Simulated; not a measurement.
Layered crystal of PbI2, relaxed:

```cif
data_structure
_symmetry_space_group_name_H-M 'P 1'
_symmetry_Int_Tables_number 1
_cell_length_a 7.5266
_cell_length_b 7.5266
_cell_length_c 7.5266
_cell_angle_alpha 35.211
_cell_angle_beta 35.211
_cell_angle_gamma 35.211
_cell_volume 126.62
loop_
_atom_site_label
_atom_site_type_symbol
_atom_site_fract_x
_atom_site_fract_y
_atom_site_fract_z
_atom_site_occupancy
Pb1 Pb 0.00000 0.00000 0.00000 1
I1 I 0.24385 0.24385 0.24385 1
I2 I 0.75615 0.75615 0.75615 1
```

Theory: DFT PBE+D3(BJ), scalar-relativistic, plane waves, PAW. Plane waves to 420 eV, a k mesh through Γ of 9×9×9 on the computed 3-atom cell and Gaussian smearing (0.02 eV); no spin polarisation.

Task: What does it cost to take out one layer and relax it free-standing?

Result: 12.3 meV/Å² (74 meV/atom). The layer's area changes by 0.0 %. The gap on the mesh goes from 2.24 eV to 2.61 eV. The layer, isolated along c and on a 6×6×1 mesh:

```
CELL_PARAMETERS angstrom
4.55194 0.00000 0.00000
-2.27597 3.94209 0.00000
0.00000 0.00000 33.57278
ATOMIC_POSITIONS crystal
I 0.00000 0.00000 0.44327
Pb 0.66667 0.33333 0.50000
I 0.33333 0.66667 0.55673
```

Gaps are read on the k meshes alone.

Spin-orbit coupling is left out, which matters for the bands of heavy elements. The CdCl2 structure is a prototype's; whether PbI2 takes it wasn't checked.

Of the 12.3 meV/Å², the D3 dispersion term gives 14.0 and the semilocal functional -1.7: the layers are held by dispersion, and the functional alone gives no binding at this distance. The gap widens because the bands lose their dispersion across the layers.

Removing a layer costs only 12.3 meV/Å² and leaves its area unchanged, as expected when the strong Pb–I bonds all lie within the layer. The surfaces that meet across the gap are filled iodine p shells. Their Pauli repulsion probably accounts for the slightly negative semilocal term, while the large polarisability of iodide favours dispersion attraction.

The same p orbitals, those pointing out of the layer, probably carry much of the gap change. Their overlap between layers broadens the valence states and pushes the upper edge up in the crystal, an effect lost in the single layer. The common polytype of PbI2 has the cadmium iodide stacking, but since it is built from the same kind of layer, its exfoliation energy is probably similar.

The rise from 2.24 to 2.61 eV shouldn't be read as the shift of the optical absorption edge, because weaker screening in the isolated layer raises both the quasiparticle gap and the exciton binding energy.

Of two of the runs behind this (PBE+D3(BJ) cell relaxation; inputs of 3 atoms), the shorter needed 7.3 s of wall time and the longer 12 s, on 8 threads of Intel Xeon Platinum 8488C (Sapphire Rapids). Launch command: `dft run input.yaml --threads 8 --pin off --max-ram 14336MiB --backend cpu --events-out ev --progress --plain --runs-dir out`. The hosts were shared, so the times are rough. The program was a development build.
